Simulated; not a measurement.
The system is ZrAs.

```
Zr As
1.0
     2.94855    0.00000    0.00000
    -1.47428    2.55352    0.00000
     0.00000    0.00000    5.81008
Zr As
1 1
Cartesian
  0.0000 0.0000 2.2580
  0.0000 0.0000 5.7292
```

The cell was built by a generator and needn't be a form met in nature.

* Program: an electronic-structure code
* Task: relaxation of cell and atoms
* Functional: HSEsol
* Potentials or basis: built-in PAW
* Cutoff: 420 eV (not typed: the program's choice for these potentials)
* k mesh: 5 × 5 × 3
* Occupations: fermi-dirac, width 0.05 eV
* Spin: no spin polarisation

At the start: volume 21.87 Å³/atom.

Problem. How do energy, volume and symmetry change on relaxing?

Solution. It ends after 7 steps and the volume is 22.35 Å³/atom (+2.2 %); space group P6/mmm (No. 191, to 0.05 Å).

Step by step:
```tsv
step	energy change (eV)	largest force (eV/Å)	volume (Å³)
1	0.0000	3.7090	43.75
2	-0.9130	1.1097	46.64
3	-1.1868	0.3290	44.85
4	-1.2064	0.2917	45.54
5	-1.2193	0.0735	44.95
6	-1.2201	0.0019	44.69
7	-1.2208	0.0019	44.69
```

Final structure:
```cif
data_structure
_symmetry_space_group_name_H-M 'P 1'
_symmetry_Int_Tables_number 1
_cell_length_a 3.1445
_cell_length_b 3.1445
_cell_length_c 5.2194
_cell_angle_alpha 90.000
_cell_angle_beta 90.000
_cell_angle_gamma 120.000
_cell_volume 44.69
loop_
_atom_site_label
_atom_site_type_symbol
_atom_site_fract_x
_atom_site_fract_y
_atom_site_fract_z
_atom_site_occupancy
Zr1 Zr 0.00000 0.00000 0.43737 1
As1 As 0.00000 0.00000 0.93734 1
```

Caveat: the k mesh is coarse (spacing up to 0.49 Å⁻¹), so the values aren't converged, least of all with exact exchange; the plane-wave basis is chosen anew once the cell has moved, so the energies of steps on either side of that aren't comparable; the PAW data sets come from PBE, with cores solved anew for the run's functional, which leaves a small shift of forces and pressure.

The HSEsol cell relaxation behind this (2 atoms in its input) took 1.7 min on one NVIDIA H100 GPU, with 2 threads of AMD EPYC 7R13 (Zen 3). The host was shared, and the program was a development build.
